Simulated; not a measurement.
An input:

```yaml
crystal:
  lattice:
    - [2.9579811701, 0.0, 0.0]
    - [-1.478990585, 2.5616868372, 0.0]
    - [0.0, 0.0, 9.6607665014]
  atoms:
    - { symbol: As, position: [0.0, 0.0, 0.0] }
    - { symbol: As, position: [0.0, 0.0, 0.5] }
    - { symbol: As, position: [0.3333333333, 0.6666666667, 0.25] }
    - { symbol: As, position: [0.6666666667, 0.3333333333, 0.75] }
hamiltonian:
  xc: pbesol
  pseudopotentials:
    kind: paw
    paw:
      As: "pseudopotentials/As.paw"
basis:
  ecutwfc: 420
  fft_grid_basis: typed
kpoints:
  mp_grid: { grid: [12, 12, 4], shift: [0, 0, 0] }
magnetization:
  spin_polarized: false
scf:
  occupations: { method: fermi_dirac, width: 0.1 }
relax:
  max_steps: 60
  f_tol: 0.01
  cell: {}
output:
  write_density: true
  write_potential: true
  elf: true
  volumetric_format: npy
```

and its output:

```
Warning: the record states the generating functional pbe (its physics header spells it `PBE`), which answers neither for hamiltonian.xc's functional nor for the pbesol family's — results may be inconsistent (PPs are generated against a specific XC)
Engine: dft, aarch64-unknown-linux-gnu
Pseudopotentials: kind: paw
Pseudopotential: As, paw, valence charge 15, recommended cutoff 420 eV (normal) 
Functional definition: PBEsol
  exchange = pbesol_x
  correlation = pbesol_c
Crystal: 4 atoms, lattice volume = 73.204 Å³
Basis set: ecut = 420 eV, 1389 PW (Γ), exchange–correlation on 40×40×144 points (8 copies of the dense FFT grid, shifted against one another)
Bands: 36, of which v1, the nominal top of the filled ones, is band 30 counted from 1 (29 counted from 0)
Symmetry: 24 space group operations
Space group: P63/mmc (ITA 194), of the structure as read, at distance tolerance 4.2e-5 Å
k-points: 57 of 576
Non-local potential: As, projectors of the file, l = 0: 2, l = 1: 2, l = 2: 3, l = 3: 1
PAW form: soft (Blöchl's): semilocal exchange-correlation on the pseudo side does not see the compensation charge
PAW frozen core: As, regenerated for the run's functional, and the local potential with it (the file was generated under x = pbe(κ = 0.804, μ = 0.2195149727645171), c = pbe(β = 0.06672455060314922))
PAW one-centre angular grid: As, 590 points (default); XC on 64 Gauss nodes
Initial density: superposition of atomic densities (neutral atoms: chi_scale 0, normalization atom), corrected by the library's trained network
Initial wavefunctions: pseudopotential atomic-orbital guess
Functional: x = pbesol(κ = 0.804, μ = 0.12345679012345678), c = pbesol(β = 0.046)
SCF iter   1: F=—  HF=-19250.319490 eV  |F-HF|=—  |Δ(HF+E_count)|=         —  Δρ=1.85e-3  dr2=1.05e-3  ethr=1.77e-3  ⟨swp⟩=5.5  Hψ=7565  notcnv=0
SCF iter   2: F=—  HF=-19250.318760 eV  |F-HF|=—  |Δ(HF+E_count)|=   7.29e-4  Δρ=1.13e-3  dr2=4.31e-4  ethr=1.75e-6  ⟨swp⟩=2.0  Hψ=3943  notcnv=0
SCF iter   3: F=—  HF=-19250.318975 eV  |F-HF|=—  |Δ(HF+E_count)|=   2.14e-4  Δρ=3.77e-4  dr2=6.71e-5  ethr=7.18e-7  ⟨swp⟩=2.2  Hψ=3764  notcnv=0
SCF iter   4: F=—  HF=-19250.318989 eV  |F-HF|=—  |Δ(HF+E_count)|=   1.39e-5  Δρ=6.26e-5  dr2=4.25e-6  ethr=1.12e-7  ⟨swp⟩=2.0  Hψ=3685  notcnv=0
SCF iter   5: F=—  HF=-19250.318980 eV  |F-HF|=—  |Δ(HF+E_count)|=   8.21e-6  Δρ=3.78e-5  dr2=8.29e-7  ethr=7.09e-9  ⟨swp⟩=2.0  Hψ=3716  notcnv=0
SCF iter   6: F=—  HF=-19250.318981 eV  |F-HF|=—  |Δ(HF+E_count)|=   2.58e-7  Δρ=1.18e-5  dr2=9.71e-8  ethr=1.67e-10  ⟨swp⟩=5.3  Hψ=13018  notcnv=0
SCF iter   7: F=-19250.318980 eV  HF=-19250.318980 eV  |F-HF|=2.22e-9  |Δ(HF+E_count)|=   2.86e-7  Δρ=2.85e-6  dr2=4.44e-9  ethr=1.62e-10  ⟨swp⟩=7.7  Hψ=13723  notcnv=0
SCF 1 converged in 7 iterations: F = -19250.318980 eV  dr2 = 4.44e-9
  Residual-converged pass: ⟨swp⟩=1.0  Hψ=2282  notcnv=0  max |occ|·‖R‖ = 7.0e-9 eV (tolerance 1.0e-8 eV)  dr2=4.44e-9  dr2_onsite=2.55e-9  max |Δocc| = 7.6e-12
...
SCF converged after 5 iterations
Free energy (F): -19250.330122 eV
Harris-Foulkes:  -19250.330122 eV  (|F-HF|=1.46e-11)
Internal energy: -19250.272532 eV  (E = F + TS)
E sigma→0 (E₀):  -19250.301327 eV
Entropy (-TS):   -0.057590 eV (-14.397 meV/atom)
Fermi energy:    12.992900 eV
--- Per-component energies (eV) ---
  E_band       = -796.853009
  E_kinetic    = 410.074198
  E_local      = -5695.088434  (includes V_loc(G=0)·N_el)
  E_nonlocal   = -2675.082999
  E_hartree    = 3274.887388
  E_xc         = -316.207310
  E_vxc        = -318.496016  (∫ρ·V_xc dr)
  E_paw        = -7167.183114  (= ΣΔE_a)
  E_vpaw       = 931.965359  (= ΣTr[D̂ρ^β])
  E_aug_tail   = 0.000025  (compensation charges beyond the density's cutoff)
  E_ewald      = -7085.538000
  E_core_change = 3.865715  (= ΣΔE_core)
  E_smearing   = -0.057590  (= −TS)
  E_closure    = -0.000000  (closes the sum)
  Σ components = -19250.330122   (vs F -19250.330122, Δ=0.00e0)
--- Forces (eV/Å), atoms counted from 1 ---
  atom   1  As    -0.00000000     0.00000000    -0.00000000
  atom   2  As     0.00000000    -0.00000000     0.00000000
  atom   3  As     0.00000000    -0.00000000     0.00000000
  atom   4  As    -0.00000000    -0.00000000    -0.00000000
  max |Σ_I F_I| component: 3.47e-18 eV/Å
--- Stress (GPa, compression-positive) ---
        0.015672       0.000000      -0.000000
        0.000000       0.015672       0.000000
       -0.000000       0.000000      -0.005648
  P = ⅓ Tr σ = 0.0086 GPa (0.086 kbar)
--- Band table (eV; the first three rows and the last of 57) ---
  k-point 0: bands = ["-23.2712", "-23.2710", "-23.2710", "-23.2700", "-23.2700", "-23.2696", "-23.2679", "-23.2679", "-23.2673", "-23.2673", "-23.2639", "-23.2625", "-23.2504", "-23.2504", "-23.2429", "-23.2429", "-23.2370", "-23.2370", "-23.2289", "-23.2289", "-2.4757", "-1.0634", "-1.0534", "1.8152", "5.9097", "11.5803", "11.5858", "17.5658", "17.5658", "18.2506", "18.2506", "18.3270", "18.3270", "18.5519", "19.1885", "19.1885"]
  k-point 1: bands = ["-23.2710", "-23.2707", "-23.2707", "-23.2699", "-23.2698", "-23.2698", "-23.2682", "-23.2682", "-23.2677", "-23.2677", "-23.2636", "-23.2627", "-23.2496", "-23.2496", "-23.2447", "-23.2447", "-23.2350", "-23.2350", "-23.2297", "-23.2297", "-2.3856", "-1.6713", "-0.2956", "1.4066", "6.4973", "9.6137", "13.6881", "17.6169", "17.6169", "17.6859", "17.9961", "17.9961", "18.6052", "18.6052", "19.1091", "19.1091"]
  k-point 2: bands = ["-23.2705", "-23.2705", "-23.2699", "-23.2699", "-23.2699", "-23.2699", "-23.2684", "-23.2684", "-23.2684", "-23.2684", "-23.2631", "-23.2631", "-23.2475", "-23.2475", "-23.2475", "-23.2475", "-23.2320", "-23.2320", "-23.2320", "-23.2320", "-2.1163", "-2.1163", "0.5714", "0.5714", "7.8666", "7.8666", "15.8146", "15.8146", "17.7653", "17.7653", "17.7653", "17.7653", "18.8959", "18.8959", "18.8959", "18.8959"]
  k-point 56: bands = ["-23.2719", "-23.2719", "-23.2634", "-23.2634", "-23.2533", "-23.2533", "-23.2520", "-23.2520", "-23.2488", "-23.2488", "-23.2478", "-23.2478", "-23.2444", "-23.2444", "-23.2439", "-23.2439", "-23.2292", "-23.2292", "-23.2287", "-23.2287", "3.7341", "3.7341", "3.7452", "3.7452", "7.7605", "7.7605", "8.7957", "8.7957", "9.5641", "9.5641", "9.8612", "9.8612", "14.2537", "14.2537", "14.4482", "14.4482"]
--- Relaxed structure (4 steps of the walk, 4 accepted, 1 SCFs on fresh bases) ---
  F+E_penalty+E_count = -19250.33012197 eV   max|allowed force component| = 6.939e-18 eV/Å   (the final SCF, on the basis selected at the relaxed cell)
  cell:  # Å, volume = 73.6800 Å³
    - [2.933399008702957, -2.8627518832643683e-11, 8.284619145395424e-19]
    - [-1.466699504326686, 2.540398060987164, -4.1423095726276733e-19]
    - [2.7057566128570087e-18, 7.093245964630623e-33, 9.887279574160246]
  atoms:
    - { symbol: As, position: [2.9705357580295917e-34, 1.871721016450412e-34, -1.3290387424973903e-35] }
    - { symbol: As, position: [1.925929944387236e-34, 2.3416091377339694e-34, 0.49999999999999994] }
    - { symbol: As, position: [0.33333333333333326, 0.6666666666666665, 0.24999999999999997] }
    - { symbol: As, position: [0.6666666666666667, 0.3333333333333332, 0.75] }
```

Time and hardware: the PBEsol relaxation behind this (4 atoms in its input) needed 22 s of wall time on 2 threads of Arm Neoverse V1. The host was shared, so the time is rough. The program was a development build.
